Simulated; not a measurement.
## CuO under changes of volume

One of the cells (9.643 Å³/atom); the others are scaled copies at fixed shape and fractional positions:

```
Cu O
1.0
     2.83633    0.00000    0.00000
    -1.41816    2.45633    0.00000
     0.00000    0.00000    2.76811
Cu O
1 1
Direct
  0.00000 0.00000 0.00000
  0.66667 0.33333 0.50000
```

Measurements of this composition are mostly on another form, of space group No. 15.

| Item | Value |
| --- | --- |
| Program | unnamed code |
| Functional | PBE |
| Potentials or basis | PseudoDojo stringent (PBE files) |
| Cutoff | 1415 eV |
| Density cutoff | 5660 eV |
| k mesh | 11 × 11 × 10 |
| Occupations | fermi-dirac, width 0.05 eV |
| Spin | no spin polarisation |

```tsv
volume (Å³/atom)	energy over the lowest point (meV/atom)	pressure (GPa)
9.064	17.36	11.2
9.257	?	?
9.450	1.09	2.8
9.643	0.00	-0.7
9.836	2.92	-3.9
10.028	9.42	-6.7
10.221	19.11	-9.2
```

Task: What does the run at 9.257 Å³/atom give?

Result: Energy over the lowest point 6.69 meV/atom; pressure 6.8 GPa.

Worked out: A Birch-Murnaghan fit of order 3 (a polynomial in V^(-2/3)) to the other rows has its minimum at 9.60 Å³/atom with B0 = V·E''(V) = 171 GPa and B' = 4.7 at fixed shape and positions, which overstates the stiffness. It gives 6.69 meV/atom at 9.257 Å³/atom, against the run's 6.69, and -dE/dV = 6.7 GPa, against 6.8.

Energies are extrapolated to zero smearing.

Caveats: an odd number of electrons without spin polarisation forces a metal; a magnetic or distorted state may lie lower; the run has no spin polarisation.

Run times: 7 timed runs behind this (PBE single point; inputs of 2 atoms) needed 8.4 to 12 s of wall time each (median 11 s), on 2 threads of Arm Neoverse V1. Launch command: `dft run input.yaml --threads 2 --pin off --max-ram 5632MiB --backend cpu --events-out ev --progress --plain --runs-dir out`. The hosts were shared, and the program was a development build.
